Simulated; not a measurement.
The system is CuO.

```xyz
4
Lattice="3.1755 0.0000 0.0000 0.0000 3.1755 0.0000 0.0000 0.0000 4.6495" Properties=species:S:1:pos:R:3 pbc="T T T"
Cu    0.0000    0.0000    0.0000
Cu    1.5877    1.5877    0.0000
O     1.5877    0.0000    1.2414
O     0.0000    1.5877    3.4081
```

The cell was built by a generator and needn't be a form met in nature.

- Program: an electronic-structure code
- Task: relaxation of cell and atoms
- Functional: r2SCAN
- Potentials or basis: built-in PAW
- Cutoff: 500 eV (not typed: the program's choice for these potentials)
- k mesh: 8 × 8 × 6
- Occupations: fermi-dirac, width 0.05 eV
- Spin: no spin polarisation
- Hubbard terms: Cu d U = 5.3 eV

At the start: volume 11.72 Å³/atom.

Problem. Where does the relaxation end?

Solution. It ends after 17 steps and the volume is 12.22 Å³/atom (+4.2 %); space group P4/mmm (No. 123, to 0.05 Å).

Step by step:
| step | energy change (eV) | largest force (eV/Å) | volume (Å³) |
| --- | --- | --- | --- |
| 1 | 0.0000 | 0.8113 | 46.88 |
| 2 | -0.5484 | 0.7938 | 47.79 |
| 3 | -1.0471 | 0.9448 | 49.46 |
| 4 | -1.4601 | 0.9644 | 50.79 |
| 5 | -1.8145 | 1.0666 | 50.36 |
| 6 | -2.1397 | 0.8917 | 49.12 |
| 7 | -2.4045 | 0.8682 | 46.71 |
| 8 | -2.6794 | 0.7067 | 45.87 |
| 9 | -2.8106 | 0.3131 | 45.76 |
| 10 | -2.8613 | 0.1104 | 48.06 |
| 11 | -2.8771 | 0.0448 | 48.48 |
| 12 | -2.8798 | 0.0116 | 48.47 |
| 13 | -2.8801 | 0.0031 | 48.41 |
| 14 | -2.9426 | 0.0028 | 48.41 |
| 15 | -2.9456 | 0.0026 | 49.03 |
| 16 | -2.9458 | 0.0012 | 48.87 |
| 17 | -2.9463 | 0.0011 | 48.87 |

Final structure:
```
Cu O
1.0
     3.86229    0.00000    0.00000
     0.00000    3.86229    0.00000
     0.00000    0.00000    3.27576
Cu O
2 2
Cartesian
  0.0000 0.0000 0.0000
  1.9311 1.9311 0.0000
  1.9311 0.0000 -0.0020
  0.0000 1.9311 3.2777
```

Caveat: the electronic state changed during the relaxation; the plane-wave basis is chosen anew once the cell has moved, so the energies of steps on either side of that aren't comparable; the run has no spin polarisation; U without spin polarisation on a metal has little footing; the PAW data sets come from PBE, with cores solved anew for the run's functional, which leaves a small shift of forces and pressure.

The r2SCAN+U cell relaxation behind this (4 atoms in its input) needed 2.2 min of wall time on 2 threads of Arm Neoverse V1, with a peak memory of 0.55 GiB. The command was `dft run input.yaml --threads 2 --pin off --max-ram 5632MiB --backend cpu --events-out ev --progress --plain --runs-dir out`. The host was shared, and the program was a development build.
